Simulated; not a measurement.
input.yaml

```yaml
crystal:
  lattice:
    - [4.507469291, 0.0, 0.0]
    - [-2.2537346455, 3.9832478702, 0.0]
    - [0.0, 0.0, 28.0]
  atoms:
    - { symbol: Lu, position: [0.3333333333, 0.6666666667, 0.5000003481] }
    - { symbol: As, position: [0.6666666667, 0.3333333333, 0.4999996519] }
  periodic: [true, true, false]
basis:
  ecutwfc: 420
kpoints:
  mp_grid: { grid: [9, 9, 1] }
  band_path:
    path:
      - [0, 0, 0]
      - [0.5, 0, 0]
      - [0.3333333333333, 0.3333333333333, 0]
      - [0, 0, 0]
    npoints: 8
hamiltonian:
  xc: pbe
  dispersion: d3bj
scf:
  occupations: { method: gaussian, width: 0.02 }
output:
  forces: true
  stress: true
  eigenvalues: true
relax:
  adjacent_minimum: "off"
  f_tol: 0.01
  max_steps: 40
```

Command:
```bash
dft run input.yaml --threads 2 --pin off --max-ram 5632MiB --backend cpu --events-out ev --progress --plain --runs-dir out
```

Computed with an electronic-structure code, DFT PBE+D3(BJ), scalar-relativistic, plane waves, PAW.

Part of what the program printed, abridged (iterations and final results):

```
SCF iter   1: F=—  HF=-19589.278447 eV  |F-HF|=—  |Δ(HF+E_count)|=         —  Δρ=1.39e-3  dr2=1.47e-2  ethr=1.77e-3  ⟨swp⟩=11.5  Hψ=4050  notcnv=0
SCF iter   2: F=—  HF=-19589.277747 eV  |F-HF|=—  |Δ(HF+E_count)|=   7.00e-4  Δρ=6.33e-4  dr2=2.84e-3  ethr=3.68e-5  ⟨swp⟩=3.7  Hψ=1731  notcnv=0
SCF iter   3: F=—  HF=-19589.278254 eV  |F-HF|=—  |Δ(HF+E_count)|=   5.07e-4  Δρ=1.73e-4  dr2=1.44e-4  ethr=7.09e-6  ⟨swp⟩=3.0  Hψ=1105  notcnv=0
SCF iter   4: F=—  HF=-19589.278200 eV  |F-HF|=—  |Δ(HF+E_count)|=   5.48e-5  Δρ=1.06e-4  dr2=5.07e-5  ethr=3.60e-7  ⟨swp⟩=3.2  Hψ=1411  notcnv=0
SCF iter   5: F=—  HF=-19589.278234 eV  |F-HF|=—  |Δ(HF+E_count)|=   3.48e-5  Δρ=2.82e-5  dr2=5.29e-6  ethr=1.27e-7  ⟨swp⟩=2.7  Hψ=1247  notcnv=0
SCF iter   6: F=-19589.278237 eV  HF=-19589.278236 eV  |F-HF|=3.93e-7  |Δ(HF+E_count)|=   2.07e-6  Δρ=7.38e-6  dr2=2.48e-7  ethr=6.25e-9  ⟨swp⟩=12.0  Hψ=4106  notcnv=0
SCF 1 converged in 6 iterations: F = -19589.278237 eV  dr2 = 2.48e-7
relax step   1: F+E_penalty+E_count = -19589.27823675 eV  Δ(F+E_penalty+E_count) = +0.000e0 eV  max|allowed force component| = 2.553e-1 eV/Å  Δτ_max = 0.0000 Å  (6 SCF iters, dr2 threshold 2.50e-6 eV, accepted)
Initial density: handed on by an earlier stage of this run
Initial wavefunctions: those handed on with the density
SCF iter   1: F=—  HF=-19589.279487 eV  |F-HF|=—  |Δ(HF+E_count)|=         —  Δρ=8.60e-4  dr2=5.85e-3  ethr=1.52e-5  ⟨swp⟩=3.5  Hψ=2526  notcnv=0
SCF iter   2: F=—  HF=-19589.277709 eV  |F-HF|=—  |Δ(HF+E_count)|=   1.78e-3  Δρ=3.05e-4  dr2=5.09e-4  ethr=1.46e-5  ⟨swp⟩=3.0  Hψ=1021  notcnv=0
SCF iter   3: F=—  HF=-19589.277753 eV  |F-HF|=—  |Δ(HF+E_count)|=   4.42e-5  Δρ=9.03e-5  dr2=2.88e-5  ethr=1.27e-6  ⟨swp⟩=2.9  Hψ=1149  notcnv=0
SCF iter   4: F=-19589.277762 eV  HF=-19589.277761 eV  |F-HF|=1.24e-6  |Δ(HF+E_count)|=   8.34e-6  Δρ=1.83e-5  dr2=1.73e-6  ethr=1.02e-8  ⟨swp⟩=12.6  Hψ=4277  notcnv=0
SCF 2 converged in 4 iterations: F = -19589.277762 eV  dr2 = 1.73e-6
relax step   2: F+E_penalty+E_count = -19589.27776245 eV  Δ(F+E_penalty+E_count) = +4.743e-4 eV  max|allowed force component| = 2.851e-1 eV/Å  Δτ_max = 0.0253 Å  (4 SCF iters, dr2 threshold 4.07e-6 eV, rejected (line search))
SCF iter   1: F=—  HF=-19589.281792 eV  |F-HF|=—  |Δ(HF+E_count)|=         —  Δρ=4.64e-4  dr2=1.54e-3  ethr=3.76e-5  ⟨swp⟩=5.2  Hψ=1639  notcnv=0
SCF iter   2: F=—  HF=-19589.281284 eV  |F-HF|=—  |Δ(HF+E_count)|=   5.09e-4  Δρ=1.48e-4  dr2=1.28e-4  ethr=3.85e-6  ⟨swp⟩=3.0  Hψ=1253  notcnv=0
SCF iter   3: F=—  HF=-19589.281260 eV  |F-HF|=—  |Δ(HF+E_count)|=   2.31e-5  Δρ=4.72e-5  dr2=6.40e-6  ethr=3.21e-7  ⟨swp⟩=2.5  Hψ=1129  notcnv=0
SCF iter   4: F=—  HF=-19589.281415 eV  |F-HF|=—  |Δ(HF+E_count)|=   1.54e-4  Δρ=1.03e-5  dr2=5.59e-7  ethr=1.60e-8  ⟨swp⟩=3.0  Hψ=1177  notcnv=0
SCF iter   5: F=—  HF=-19589.281415 eV  |F-HF|=—  |Δ(HF+E_count)|=   1.06e-7  Δρ=3.82e-6  dr2=5.81e-8  ethr=2.50e-10  ⟨swp⟩=12.2  Hψ=4259  notcnv=0
SCF iter   6: F=-19589.281415 eV  HF=-19589.281415 eV  |F-HF|=5.69e-8  |Δ(HF+E_count)|=  3.06e-10  Δρ=2.48e-6  dr2=2.53e-8  ethr=1.45e-10  ⟨swp⟩=6.1  Hψ=2943  notcnv=0
SCF 3 converged in 6 iterations: F = -19589.281415 eV  dr2 = 2.53e-8
relax step   3: F+E_penalty+E_count = -19589.28141462 eV  Δ(F+E_penalty+E_count) = -3.178e-3 eV  max|allowed force component| = 3.013e-3 eV/Å  Δτ_max = 0.0125 Å  (6 SCF iters, accepted)
SCF converged after 6 iterations
Free energy (F): -19589.281415 eV
Harris-Foulkes:  -19589.281415 eV  (|F-HF|=5.69e-8)
Internal energy: -19589.281415 eV  (E = F + TS)
E sigma→0 (E₀):  -19589.281415 eV
Fermi energy:    -3.870029 eV
--- Per-component energies (eV) ---
  E_band       = -878.280179
  E_kinetic    = 520.720403
  E_local      = -60920.539023  (includes V_loc(G=0)·N_el)
  E_nonlocal   = -93.417057
  E_hartree    = 29683.415617
  E_xc         = -296.693646
  E_vxc        = -336.453786  (∫ρ·V_xc dr)
  E_paw        = -9209.566316  (= ΣΔE_a)
  E_vpaw       = 584.564618  (= ΣTr[D̂ρ^β])
  E_aug_tail   = 0.000044  (compensation charges beyond the density's cutoff)
  E_ewald      = 20727.050030
  E_disp       = -0.251466  (pairwise vdW)
  E_smearing   =  0.000000  (= −TS)
--- Forces (eV/Å), atoms counted from 1 ---
  atom   1  Lu     0.00000000    -0.00298275     0.00000000
  atom   2  As     0.00000000     0.00304240     0.00000000
--- 2D stress c σ (N/m, compression-positive) ---
        0.812937       0.000000       0.000000
        0.000000       0.781966       0.000000
        0.000000       0.000000       0.000000
  P = ½ c Tr σ = 0.7975 N/m
--- Band table (eV; the first three rows of 25) ---
  k-point 0: bands = ["-60.6178", "-37.8585", "-37.8460", "-37.8452", "-37.8451", "-37.8441", "-31.5686", "-31.1723", "-31.1671", "-13.8837", "-9.4171", "-9.3886", "-9.3868", "-9.3216", "-9.3208", "-9.2225", "-9.2057", "-5.7602", "-5.7062", "-5.0236", "-3.0635", "-1.1807 (-1.1807°)", "-1.1313", "-0.3853"]
  k-point 1: bands = ["-60.6177", "-37.8589", "-37.8460", "-37.8452", "-37.8449", "-37.8434", "-31.5683", "-31.1737", "-31.1719", "-13.8138", "-9.4159", "-9.3891", "-9.3864", "-9.3221", "-9.3204", "-9.2250", "-9.2076", "-5.9450", "-5.6072", "-5.0336", "-2.9206", "-1.1775 (-1.1775°)", "-1.1672", "-0.2449"]
  k-point 2: bands = ["-60.6176", "-37.8597", "-37.8461", "-37.8452", "-37.8442", "-37.8417", "-31.5675", "-31.1840", "-31.1773", "-13.6296", "-9.4129", "-9.3905", "-9.3851", "-9.3234", "-9.3194", "-9.2312", "-9.2154", "-6.3142", "-5.3336", "-5.0561", "-2.6203", "-1.2889 (-1.2889°)", "-1.1241", "-0.2031"]
  ° read free of the cell's end (the report's vacuum.weakly_bound_levels)
--- Relaxed structure (3 steps of the walk, 2 accepted, 0 SCFs on fresh bases) ---
  F+E_penalty+E_count = -19589.28141462 eV   max|allowed force component| = 3.013e-3 eV/Å
  cell:  # Å, volume = 502.7223 Å³
    - [4.507469291, 0.0, 0.0]
    - [-2.2537346455, 3.9832478702, 0.0]
    - [0.0, 0.0, 28.0]
  atoms:
    - { symbol: Lu, position: [0.33489945, 0.66979890, 0.5] }
    - { symbol: As, position: [0.66510054, 0.33020109, 0.5] }
```

The relaxation met its thresholds.

Time: 53 s on 2 threads of Arm Neoverse V1 (shared host), peak memory 0.77 GiB.

Spin-orbit coupling is left out, which matters for the bands of heavy elements. The sheet is a generated trial structure of the honeycomb type, which may not exist.
